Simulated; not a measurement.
# Bi, bcc: geometry optimisation

These are results of DFT, r2SCAN, plane waves (500 eV) with PAW, scalar-relativistic, not measurements. (PAW data from PBE, frozen cores regenerated.)

k-point mesh 11×11×11, Fermi-Dirac smearing 0.1 eV, no spin polarisation. Cell and atoms relax.

Starting structure:

```yaml
crystal:
  lattice:
    - [-1.9968533131, 1.9968533131, 1.9968533131]
    - [1.9968533131, -1.9968533131, 1.9968533131]
    - [1.9968533131, 1.9968533131, -1.9968533131]
  atoms:
    - { symbol: Bi, position: [0.0, 0.0, 0.0] }
hamiltonian:
  xc: r2scan
  pseudopotentials:
    kind: paw
    paw:
      Bi: "pseudopotentials/Bi.paw"
basis:
  ecutwfc: 500
  fft_grid_basis: typed
kpoints:
  mp_grid: { grid: [11, 11, 11], shift: [0, 0, 0] }
magnetization:
  spin_polarized: false
scf:
  occupations: { method: fermi_dirac, width: 0.1 }
relax:
  max_steps: 60
  f_tol: 0.01
  cell: {}
```

Question: What cell does the relaxation end in?

Answer: Im-3m with a = 3.967 Å; 31.22 Å³ per atom against 31.85 at the start (-2.0 %).

Question: How much energy does the relaxation gain?

Answer: 2.1 meV per atom.

The r2SCAN relaxation behind this needed 18 s of wall time on one thread of Intel Xeon Platinum 8259CL (Skylake/Cascade Lake). Command: `dft run input.yaml --threads 1 --pin off --max-ram 3584MiB --backend cpu --events-out ev --progress --plain --runs-dir out`. The host was shared, so the time is rough. The program was a development build.
